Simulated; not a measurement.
The elements of this relaxed trial crystal are hidden behind letters.

```
lattice vectors (Å)
   3.4240    0.0000    0.0000
   0.0000    3.4240    0.0000
   0.0000    0.0000    9.7057
fractional positions
X 0.5000 0.0000 0.8909
X 0.0000 0.5000 0.1091
X 0.5000 0.0000 0.3299
X 0.0000 0.5000 0.6701
Z 0.0000 0.0000 0.5000
Q 0.0000 0.0000 0.0000
Q 0.5000 0.5000 0.2186
Q 0.5000 0.5000 0.7814
```

Method: DFT PBE, scalar-relativistic, plane waves, PAW. Plane waves to 420 eV, a 12×12×4 mesh through Γ for the 8-atom cell and 0.10 eV Gaussian smearing; no spin polarisation.

```
Space group                                : P-4m2 (No. 115)
Conventional cell                          : a = 3.424 Å, c = 9.706 Å
Volume per atom                            : 14.22 Å³
Density                                    : 5.78 g/cm³
Energy over the elements                   : −0.19 eV/atom
Gap on the 12×12×4 mesh of the 8-atom cell : 0 eV (a metal)
```

Energies are uncorrected and count from the elements' standard states at the same level.

Question: X is a p-block element of period 4, Z is a p-block element of period 4 and Q is a p-block element of period 2. Which elements are they?

Answer: X = Ga, Z = As, Q = N, so the formula is Ga4AsN3. Density times volume gives a mean mass of 5.78 × 14.22/1.6605 = 49.5 u per atom, and this set has 49.5 u. Ga on its first site has 4 N at 2.01–2.02 Å; As is surrounded by 4 Ga at 2.38 Å; N on a site of symmetry -4m2 is surrounded by 4 Ga at 2.01 Å; 2 more sites not described. Other sets within the hints have nearly the same mass, so mass alone doesn't settle it; this one was computed.

The zero gap may come from the functional, which often closes small gaps. Symmetry constrained the relaxation, so the result can be a saddle point.

Wall time of the runs with 8 atoms in the input, where recorded: PBE single point, 13 s; PBE cell relaxation (2 runs), 1.8 to 4.9 min each. They ran on one thread of Arm Neoverse V1. Launch command: `dft run input.yaml --threads 1 --pin off --max-ram 2560MiB --backend cpu --events-out ev --progress --plain --runs-dir out`. Each time covers all that its run computed. The hosts were shared with other jobs. The program was a development build.
